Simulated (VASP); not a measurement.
Here is a VASP 6.6.1 calculation.

The input INCAR:

```
  PREC = Accurate
  ENCUT = 520
  EDIFF = 1E-6
  ISMEAR = 0
  SIGMA = 0.02
  LREAL = F
  LASPH = T
  NELM = 60
  ALGO = Fast
  ISIF = 2
  LWAVE = F
  LCHARG = F
  GGA = PS
  NBANDS = 26
```

Contents of KPOINTS:

```
Automatic mesh
0
Gamma
  9 9 4
```

Contents of POSCAR:

```
CdTe
1.0
    4.5826748352      0.0000000029      0.0000000000
   -2.2913374201      3.9687128231      0.0000000000
    0.0000000000      0.0000000000      7.5163732315
Cd Te
2 2
Direct
    0.3333333333      0.6666666667      0.0052996898
    0.6666666667      0.3333333333      0.5052996898
    0.3333333333      0.6666666667      0.3797003102
    0.6666666667      0.3333333333      0.8797003102
```

Potentials or basis: VASP PAW PBE potentials, release 64 (Cd, Te).

The run is started by

```console
$ cat potpaw_PBE.64/Cd/POTCAR potpaw_PBE.64/Te/POTCAR > POTCAR
$ mpirun -np 1 vasp_std > vasp.out
```

(1) What does it give for the pressure?

(2) Estimate the band gap on the k mesh.

Answers

(1) 0.2 GPa.

(2) 0.69 eV, direct.

Caveat: the PAW data sets were made with another functional, which shifts forces and pressure a little; spin-orbit coupling is left out, which moves the levels of the heavy elements.

The PBEsol single point behind this (4 atoms in its input) took 69 s of wall time on one MPI rank of AMD EPYC 9R45 (Zen 5). The host was shared with other jobs.
